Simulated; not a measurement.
PdBr2

```xyz
3
Lattice="0.0000 3.3230 3.3230 3.3230 0.0000 3.3230 3.3230 3.3230 0.0000" Properties=species:S:1:pos:R:3 pbc="T T T"
Pd    0.0000    0.0000    0.0000
Br    1.6615    1.6615    1.6615
Br    4.9846    4.9846    4.9846
```

Atoms are numbered in the order listed.

The structure comes from a relaxation in the same program, started in the fluorite type, and has space group Fm-3m. Whether it is a known phase or the ground state wasn't checked.

Spin polarisation is left out, and whether a magnetic state lies lower isn't shown here.

Methods: DFT, PBE, all-electron LAPW, scalar-relativistic; DFT, PBE, PAW with the program's default frozen-core files, scalar-relativistic.

For LAPW: a Γ-centred 12×12×12 k mesh, Fermi–Dirac smearing of 0.03 eV, basis error target 0.5 meV/atom, no spin polarisation. PAW takes a cutoff of 420 eV at this cell. The runs share mesh, smearing and spin set-up. Values come from LAPW unless marked.

- Löwdin charges (with 0.20 e of the cell spilling out of the atomic basis, so their sizes and signs hang on that basis): Pd1 0.91, Br2 -0.35 e
- Pressure at this cell: -0.04 GPa
- Volume per atom: 24.46 Å³

(1) Give the computed value. Bader charges (from the PAW run).

(2) Band gap: what does the calculation give?

(3) Give the computed value. Density of states at the Fermi level (0.2 eV bin).

Results:

(1) Pd1 +0.47, Br2 -0.23 e.

(2) none: bands cross the Fermi level, a metal.

(3) 10.68 states/eV per cell.

Run times: of two timed runs behind this (inputs of 3 atoms), the shorter took 27 s of wall time and the longer 65 s, on one thread of Intel Xeon Platinum 8488C (Sapphire Rapids). Launch command: `dft run input.yaml --threads 1 --pin off --max-ram 3072MiB --backend cpu --events-out ev --progress --plain --runs-dir out`. The hosts were shared with other jobs. The program was a development build.
